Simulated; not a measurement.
**Two states of FeCO3**

```xyz
10
Lattice="4.7190 -0.0012 0.0877 -2.3605 4.1627 -0.0732 -2.2640 1.3509 5.3233" Properties=species:S:1:pos:R:3 pbc="T T T"
Fe    0.0783    0.0284    0.0031
Fe    0.1057    2.7135    2.6011
C    -2.2493    4.1403    3.9973
C     2.3658    1.4087    1.3802
O    -0.9833    4.1767    3.9564
O    -0.6411    1.1083    4.0051
O     1.8050    3.0215    4.0319
O     1.0645    1.4259    1.3761
O     0.6497    4.3678    1.2637
O    -1.6141    2.5556    1.3101
```

Single point with PBE. Cutoff 420 eV, PAW datasets, 5×5×4 Γ-centred k mesh, fermi-dirac filling (width 0.1 eV).

State A: Fe1 down, Fe2 up (collinear spin). State B: Fe1 up, Fe2 up (collinear spin).

Question: Which state is lower, and how do they differ?

Answer: State A is lower by 2.8 meV an atom at zero smearing. So small a gap isn't resolved on this mesh where a state is a metal.

```json
{"state": "A", "free energy (meV/atom)": "0.0", "largest moment in a small sphere (μB)": "3.32", "net moment (μB/cell)": "0.02", "gap on mesh (eV)": "0.17", "pressure (GPa)": "-8.7", "largest force (eV/Å)": "2.99"}
{"state": "B", "free energy (meV/atom)": "2.7", "largest moment in a small sphere (μB)": "3.35", "net moment (μB/cell)": "8.00", "gap on mesh (eV)": "0.16", "pressure (GPa)": "-8.5", "largest force (eV/Å)": "3.00"}
```

Origin: a strained cell with displaced atoms, so it need not be a known compound. Caveats: semilocal functionals often miss the gap of such magnets; the k mesh is coarse if the cell is a metal; atoms or cell far from equilibrium; the gap is not wide against the smearing.

Timing: two timed runs behind this (inputs of 10 atoms) took 2 min of wall time each, on 2 threads (processor not recorded). The program was a development build.
